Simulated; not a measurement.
Method: DFT PBE, scalar-relativistic, plane waves, PAW. Settings: cutoff 420 eV, Γ-centred meshes spaced at most about 0.3 Å⁻¹, and about 0.25 Å⁻¹ or finer for metals (2π included), Gaussian smearing. No spin polarisation in the final relaxations.

Temperature and zero-point effects are left out.

Compare these two cells of LiZr2N2, each relaxed at this level.

A.

```
Li Zr N
1.0
     1.67522    0.96719    7.69729
    -1.67522    0.96719    7.69729
     0.00000   -1.93438    7.69729
Li Zr N
1 2 2
Direct
  0.50000 0.50000 0.50000
  0.73035 0.73035 0.73035
  0.26965 0.26965 0.26965
  0.89955 0.89955 0.89955
  0.10045 0.10045 0.10045
```

B.

```
Li Zr N
1.0
     3.60913    0.00000    0.00000
    -1.80457    3.12560    0.00000
     0.00000    0.00000    8.29026
Li Zr N
1 2 2
Direct
  0.00000 0.00000 0.00000
  0.66667 0.33333 0.65298
  0.33333 0.66667 0.34702
  0.66667 0.33333 0.38879
  0.33333 0.66667 0.61121
```

Question: Which form is favoured at zero pressure, and by what margin per atom?

Answer: A is lower, by 100 meV/atom. A has space group R-3m (No. 166), 15.0 Å³/atom and no gap on its mesh; B has space group P-3m1 (No. 164), 18.7 Å³/atom and no gap. Counting N atoms around Li and Zr (those within 1.25 times the shortest such distance or 1.15 times the sum of covalent radii; the shortest distance is added where it is long for a bond), A has Li 6 from 2.5 Å, Zr 3 and B has Li 6 from 3.8 Å, Zr 4. The denser one is the lower, and pressure would at first widen the difference. In A, around Li lie 6 N at 2.47 Å and 6 Zr at 3.07 Å; around Zr lie 3 N at 2.11 Å and 3 Li at 3.07 Å; N is surrounded by 3 Zr at 2.11 Å and 3 Li at 2.47 Å. In B, Li is surrounded by 6 Zr at 3.55 Å, 6 Li at 3.61 Å and 6 N at 3.84 Å; Zr has 4 N at 2.11–2.19 Å, 3 Zr at 3.28 Å and 3 Li at 3.55 Å; around N lie 4 Zr at 2.11–2.19 Å, 3 N at 2.78 Å, 6 N at 3.61 Å and 3 Li at 3.84 Å. Both come from invented guesses.

Cells relaxed within their symmetry can be saddle points.

Of two of the runs behind this (PBE cell relaxation; inputs of 5 atoms), the shorter took 80 s of wall time and the longer 2.3 min, on one thread of Arm Neoverse V1. Launch command: `dft run input.yaml --threads 1 --pin off --max-ram 2560MiB --backend cpu --events-out ev --progress --plain --runs-dir out`. The hosts were shared with other jobs. The program was a development build.
